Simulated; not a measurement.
The calculation used an electronic-structure code, DFT PBE, scalar-relativistic, plane waves, PAW. Settings: cutoff 420 eV, Γ-centred meshes spaced at most about 0.3 Å⁻¹, and about 0.25 Å⁻¹ or finer for metals (2π included), Gaussian smearing. No spin polarisation.

Temperature and zero-point effects are left out.

Two relaxed structures of Al5Ga:

A.

```cif
data_structure
_symmetry_space_group_name_H-M 'P-3m1'
_symmetry_Int_Tables_number 164
_cell_length_a 2.8810
_cell_length_b 2.8810
_cell_length_c 14.0079
_cell_angle_alpha 90.000
_cell_angle_beta 90.000
_cell_angle_gamma 120.000
_cell_volume 100.69
loop_
_atom_site_label
_atom_site_type_symbol
_atom_site_symmetry_multiplicity
_atom_site_Wyckoff_symbol
_atom_site_fract_x
_atom_site_fract_y
_atom_site_fract_z
_atom_site_occupancy
Al1 Al 2 d 0.66667 0.33333 0.83103 1
Al2 Al 2 d 0.33333 0.66667 0.66600 1
Al3 Al 1 b 0.00000 0.00000 0.50000 1
Ga1 Ga 1 a 0.00000 0.00000 0.00000 1
```

B.

```cif
data_structure
_symmetry_space_group_name_H-M 'C2/m'
_symmetry_Int_Tables_number 12
_cell_length_a 5.0695
_cell_length_b 8.5305
_cell_length_c 4.9513
_cell_angle_alpha 90.000
_cell_angle_beta 110.161
_cell_angle_gamma 90.000
_cell_volume 201.00
loop_
_atom_site_label
_atom_site_type_symbol
_atom_site_symmetry_multiplicity
_atom_site_Wyckoff_symbol
_atom_site_fract_x
_atom_site_fract_y
_atom_site_fract_z
_atom_site_occupancy
Al1 Al 2 c 0.00000 0.00000 0.50000 1
Al2 Al 4 h 0.50000 0.83197 0.50000 1
Al3 Al 4 g 0.50000 0.33362 0.00000 1
Ga1 Ga 2 b 0.50000 0.00000 0.00000 1
```

Question: Which arrangement of the elements on these sites is preferred, and by what margin?

Answer: A is lower, by 14 meV/atom. The two share one framework of sites and differ in which element sits where. A has Al and Ga ordered on fcc sites, space group P-3m1 (No. 164), 16.8 Å³/atom and no gap on its mesh; B has Al and Ga ordered on fcc sites, space group C2/m (No. 12), 16.8 Å³/atom and no gap. Counting all near atoms (those within 1.25 times the shortest distance at each site), A and B both have Al 12, Ga 12. Both come from invented guesses.

The k mesh leaves some 4 meV/atom of noise in the energy of each metallic cell. Cells relaxed within their symmetry can be saddle points.
